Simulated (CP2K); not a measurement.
The system is RuN.

```xyz
2
Lattice="3.1888 0.0000 0.0000 1.5944 2.7616 0.0000 1.5944 0.9205 2.6037" Properties=species:S:1:pos:R:3 pbc="T T T"
Ru    3.1888    1.8411    1.3018
N     0.0000    0.0000    0.0000
```

The cell comes from a database or a generator and needn't be the stable form of this composition.

Base run:

* Program: CP2K 2026.2
* Functional: vdW-DF-cx
* Potentials or basis: POTENTIAL_UZH Ru GTH-PBE-q16, N GTH-PBE-q5; TZVP-MOLOPT-PBE-GTH basis
* Density cutoff: 9184 eV
* k mesh: 10 × 10 × 10
* Occupations: fermi-dirac, width 0.05 eV
* Spin: no spin polarisation

Its results: band gap on the k mesh none (metal or under the smearing width); pressure -34.9 GPa.

Task: After a change of settings the same cell gave: band gap on the k mesh none (metal or under the smearing width); pressure -36.9 GPa. Which change was it?
A. functional from vdW-DF-cx to M06-L
B. functional from vdW-DF-cx to LDA
C. functional from vdW-DF-cx to HLE16
D. functional from vdW-DF-cx to PBEsol

Result: D.

Caveats: the pressure on the cell as given is tens of GPa; the potentials were made for another functional, which shifts forces and pressure; the basis of atomic orbitals isn't converged, which shifts pressures, moduli and gaps.

Runs at the PBE level aren't shown here.

Run times: 6 timed runs behind this (inputs of 2 atoms) took 64 s to 3.3 min of wall time each (median 65 s), on one thread of Arm Neoverse V2. For example: LDA band structure, 64 s; PBEsol band structure, 65 s; vdW-DF-cx single point, 65 s; HLE16 single point, 1.8 min; M06-L band structure, 3.3 min. Each time covers all that its run computed. The hosts were shared with other jobs.
